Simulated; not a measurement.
Input and command of a calculation (plane waves; scalar-relativistic PAW potentials unless the input names others):

```yaml
crystal:
  lattice:
    - [0.0, 3.6957, 3.6957]
    - [3.6957, 0.0, 3.6957]
    - [3.6957, 3.6957, 0.0]
  atoms:
    - { symbol: Sr, position: [0.0, 0.0, 0.0] }
    - { symbol: Te, position: [0.25, 0.25, 0.25] }
basis:
  ecutwfc: 420
kpoints:
  mp_grid: { grid: [6, 6, 6] }
hamiltonian:
  xc: pbesol
  hubbard: { sites: [{ species: Sr, l: f, u_eff: 4.0 }] }
scf:
  occupations: { method: gaussian, width: 0.02 }
  max_iter: 100
output:
  forces: true
  eigenvalues: true
  stress: true
```

```bash
dft run input.yaml --threads 1 --pin off --max-ram 1228MiB --backend cpu --events-out ev --progress --plain --runs-dir out
```

Problem. Will this input run?

Solution. The program refuses it, because of a U on a shell that isn't there (hamiltonian.hubbard: not typed → {"sites": [{"species": "Sr", "l": "f", "u_eff": 4.0}]}). Without that key it is accepted.

Abridged log:
```
Error: inconsistent input (hamiltonian.hubbard.sites[].l, hamiltonian.hubbard.sites[].shell): the file of Sr doesn't list 4f, and it can't be added: PBE doesn't bind the shell 4f of the free atom, whose level lies at +0.95 eV. Type an atom or ion with it (hamiltonian.pseudopotentials.projection_atoms), take another file or name another shell
```